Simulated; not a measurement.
Notes on YbB2Ru2Rh

```yaml
crystal:
  lattice:
    - [2.66127, 4.70513, -0.04331]
    - [-2.69344, 4.72371, -0.05964]
    - [0.00899, -0.03273, 3.00015]
  atoms:
    - { symbol: Yb, position: [0.97137, 0.01581, 0.08219] }
    - { symbol: B, position: [0.40832, 0.32311, 0.90461] }
    - { symbol: B, position: [0.63660, 0.72754, 0.04690] }
    - { symbol: Ru, position: [0.58625, 0.44926, 0.48660] }
    - { symbol: Ru, position: [0.49392, 0.01285, 0.49728] }
    - { symbol: Rh, position: [0.99547, 0.51377, 0.45657] }
```

Level: PBE, with U_eff = 3.15 eV on Ru d, U_eff = 5.71 eV on Yb f (all-electron-ortho-atomic projectors), collinear spin; 420 eV; 4×4×6 (shifted by 0.5, 0, 0.5 steps) mesh; fermi-dirac occupations (width 0.1 eV); the program, fixed geometry.

The state carries no moments; the state need not be the lowest.

**Question.** What does the stress say?

**Answer.** The pressure is 25.8 GPa (compression positive), so with the atoms held at these fractions the cell would first expand; the forces are large, so a full relaxation may end otherwise. The principal stresses 13.0, 24.6, 39.8 GPa differ, so its shape would change too.

**Question.** How is the charge shared?

**Answer.** Bader charges in e: Yb +1.20, B -0.01, Ru -0.51 to -0.35, Rh -0.32. In the mean Yb gives up most and Ru takes most.

**Question.** What happens at the Fermi level?

**Answer.** It is a metal, with about 2.8 states/eV a cell as the mean within 0.25 eV of the Fermi level, mostly Ru d (41 %) and Rh d (26 %).

**Question.** Where is the largest force?

**Answer.** The largest is on B2: 4.56 eV/Å, components (-2.47, -0.32, 3.82). It makes 142° with the line to a nearest neighbour, Ru5 at 1.92 Å, pointing away from it.

Origin: a cell with a point defect, so it need not be a known compound. Caveats: the k mesh is coarse if the cell is a metal; atoms or cell far from equilibrium.

The run behind this (6 atoms in its input) took 2.4 min (wall time) on one thread (processor not recorded). The program was a development build.
